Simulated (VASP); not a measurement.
Write the native input for VASP 6.6.1 that does the following.

```yaml
Task: single point
Functional: LDA
Potentials_or_basis: VASP PAW LDA potentials, release 64 (Ti_sv, C)
Cutoff: 520 eV
k_mesh: 12 × 12 × 1
Occupations: methfessel-paxton, width 0.1 eV
Spin: no spin polarisation
Dipole_correction: yes
Further_INCAR_settings: ALGO = Fast; EDIFF = 1e-06; NBANDS = 42
```

The structure of TiC lies in POSCAR:

```
TiC
1.0
    3.0128266377      0.0000000000      0.0000000000
    0.0000000000      3.0128266377      0.0000000000
    0.0000000000      0.0000000000     25.6492737332
Ti C
4 4
Direct
    0.0000000000      0.0000000000      0.2339247521
    0.5000000000      0.5000000000      0.3164200839
    0.0000000000      0.0000000000      0.3982395591
    0.5000000000      0.5000000000      0.4791057019
    0.5000000000      0.5000000000      0.2339247521
    0.0000000000      0.0000000000      0.3144917324
    0.5000000000      0.5000000000      0.3984505296
    0.0000000000      0.0000000000      0.4821717145
```

The cell was built by a generator and needn't be a form met in nature.

The input as run:

INCAR

```
ALGO = Fast
DIPOL = 0.5 0.5 0.357
EDIFF = 1E-6
ENCUT = 520
IDIPOL = 3
ISIF = 2
ISMEAR = 1
LASPH = True
LCHARG = True
LDIPOL = True
LELF = True
LREAL = False
LVACPOTAV = True
LVHAR = True
LWAVE = False
NBANDS = 42
NELM = 100
PREC = Accurate
SIGMA = 0.1
```

KPOINTS

```
k-points
0
Gamma
  12 12 1
```

Potentials or basis: VASP PAW LDA potentials, release 64 (Ti_sv, C).

Run with:

```sh
$ cat potpaw_LDA.64/Ti_sv/POTCAR potpaw_LDA.64/C/POTCAR > POTCAR
$ mpirun -np 1 vasp_std > vasp.out
```

Results of the run:

* Largest force: 1.114 eV/Å
* Band gap on the k mesh: none (metal or under the smearing width)
* Work function of the upper face: 4.62 eV
* Work function of the lower face: 4.45 eV

It took 17 min on 1 thread of Intel(R) Xeon(R) Platinum 8488C (Sapphire Rapids) (shared host), peak memory 0.36 GiB.
